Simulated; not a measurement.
## Ta2C at a changed volume: Electric field gradients

The cell is a COD entry, relaxed with PBE at fixed cell and then changed (volume scaled by 1.04, ions relaxed).

```
Ta C
1.0
     3.14677    0.00000    0.00000
    -1.57339    2.72518    0.00000
     0.00000    0.00000    5.01149
Ta C
2 1
Direct
  0.33333 0.66667 0.25126
  0.66667 0.33333 0.74874
  0.00000 0.00000 0.00000
```

Atom numbers follow the list; atoms alike are taken as one site, whose name carries the number of the first.

All values are calculated (DFT, PBE, plane waves and PAW, scalar-relativistic, 420 eV cutoff, Γ-centred 17×17×10 k-points, Fermi–Dirac smearing 0.05 eV), not measured.

Conventions: |V_zz| ≥ |V_yy| ≥ |V_xx|, η = (V_xx − V_yy)/V_zz, C_Q = eQV_zz/h.

181Ta: I = 7/2, Q = 3170 mb. Quadrupole moments are those of Pyykkö's year-2017 table.

Question: What field gradients does the calculation give at each kind of site?

Answer: 

| site | atoms (order as listed) | first shell | V_zz (10²¹ V/m²) | η | C_Q (MHz) |
| --- | --- | --- | --- | --- | --- |
| Ta | 1, 2 | 3 C at 2.21 Å | -7.92 | 0.00 | -607 |
| C | 3 | 6 Ta at 2.21 Å | 0.013 | 0.00 | – |

An axis of threefold or higher order runs through Ta and C, so V_zz lies along it and η is zero.

C has no stable isotope with a ground-state quadrupole moment in the table, so no C_Q is given.

With no gap above 0.1 eV, as in a metal, the gradients converge slowly in k; expect changes of a tenth or more on a denser mesh. Without spin–orbit coupling the gradients at and beside Ta can be off by some per cent, at some sites by more. With these PAW files V_zz is typically within 2 to 3 % of all-electron values, but misses above 10 % occur on Ta. At this changed cell the PBE pressure is -6 GPa.

The relaxation (3 steps) took 40 s of wall time (39 s of CPU time) and 0.62 GiB at its peak, on 1 thread of Intel Xeon Platinum 8259CL CPU @ 2.50GHz (Skylake/Cascade Lake) (x86_64; 16 cores open to the job, memory cap 3.0 GiB, no GPU), a shared host with a load of 0.7 a core.
